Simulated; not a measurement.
Input deck for the program, then the block of the output on the nuclei.

The cell is a measured structure from the Crystallography Open Database (COD) whose atoms were relaxed with PBE, the cell held.

```yaml
crystal:
  lattice:
    - [9.2458, 0.0, 0.0]
    - [0.0, 10.3523, 0.0]
    - [0.0, 0.0, 4.0389]
  atoms:
    - { symbol: Ba, position: [0.2407719999, 0.3241879649, 0.1281723663] }
    - { symbol: Ba, position: [0.7592280001, 0.6758120351, 0.6281723663] }
    - { symbol: Ba, position: [0.2592280001, 0.8241879649, 0.6281723663] }
    - { symbol: Ba, position: [0.7407719999, 0.1758120351, 0.1281723663] }
    - { symbol: Cu, position: [0.056409175, 0.6140129308, 0.128130909] }
    - { symbol: Cu, position: [0.943590825, 0.3859870692, 0.628130909] }
    - { symbol: Cu, position: [0.443590825, 0.1140129308, 0.628130909] }
    - { symbol: Cu, position: [0.556409175, 0.8859870692, 0.128130909] }
    - { symbol: Cu, position: [0.583088444, 0.4559237444, 0.1282617205] }
    - { symbol: Cu, position: [0.416911556, 0.5440762556, 0.6282617205] }
    - { symbol: Cu, position: [0.916911556, 0.9559237444, 0.6282617205] }
    - { symbol: Cu, position: [0.083088444, 0.0440762556, 0.1282617205] }
    - { symbol: S, position: [0.5200082297, 0.3325508736, 0.6281782097] }
    - { symbol: S, position: [0.4799917703, 0.6674491264, 0.1281782097] }
    - { symbol: S, position: [0.9799917703, 0.8325508736, 0.1281782097] }
    - { symbol: S, position: [0.0200082297, 0.1674491264, 0.6281782097] }
    - { symbol: S, position: [0.1568905423, 0.5409289168, 0.6281567946] }
    - { symbol: S, position: [0.8431094577, 0.4590710832, 0.1281567946] }
    - { symbol: S, position: [0.3431094577, 0.0409289168, 0.1281567946] }
    - { symbol: S, position: [0.6568905423, 0.9590710832, 0.6281567946] }
kpoints:
  mp_grid: { grid: [3, 3, 7] }
scf:
  occupations: { method: fermi_dirac, width: 0.02 }
hamiltonian:
  xc: pbe
  pseudopotentials: { kind: paw }
output:
  forces: true
  stress: true
  populations: true
  efg:
    quadrupole_moments_barn: { Ba: 0.236, Cu: -0.22, S: -0.0694 }
    contact_densities: true
basis:
  ecutwfc: 550
```

```sh
dft run input.yaml --threads 1 --pin off --max-ram 3072MiB --backend cpu --events-out ev --progress --plain --runs-dir out
```

Of the output, the block on the nuclei alone is shown; the set-up, the SCF iterations, energies, forces and stress are cut. One atom of each set with nearly equal values is shown.

```
--- PAW observables at the nuclei: V_zz in 10²¹ V/m², potentials from the cell's mean, atoms counted from 1 ---
  atom   1  Ba V_zz =    -5.988314   η = 0.1713   by run symmetry: allowed   C_q = -34.1720 MHz
            electrostatic potential = -9624.958934 V   contact ρ = 2065460.600626 e/Å³
  atom   5  Cu V_zz =    -2.404369   η = 0.7758   by run symmetry: allowed   C_q = +12.7902 MHz
            electrostatic potential = -3758.091303 V   contact ρ = 147549.005205 e/Å³
  atom   9  Cu V_zz =    +0.908596   η = 0.9751   by run symmetry: allowed   C_q = -4.8333 MHz
            electrostatic potential = -3757.961979 V   contact ρ = 147547.954699 e/Å³
  atom  13  S  V_zz =    -7.035310   η = 0.9551   by run symmetry: allowed   C_q = +11.8058 MHz
            electrostatic potential = -1636.704994 V   contact ρ = 19765.594543 e/Å³
  atom  17  S  V_zz =    -4.033707   η = 0.6668   by run symmetry: allowed   C_q = +6.7689 MHz
            electrostatic potential = -1636.959872 V   contact ρ = 19765.540422 e/Å³
```

Hardware: 1 thread of Intel Xeon Platinum 8259CL CPU @ 2.50GHz (Skylake/Cascade Lake) (x86_64; 16 cores open to the job, memory cap 3.0 GiB, no GPU), a shared host with a load of 0.4 a core. Wall time 3.1 min, CPU time 3.1 min, peak memory 1.5 GiB.

Without spin–orbit coupling (the program notes it for Ba) the gradients can shift by some per cent, and by up to a factor of two, as the program warns. With a gap of 0.9 eV on this mesh, small gradients can still move by 0.1 × 10²¹ V/m² or more as the k-mesh gets denser.
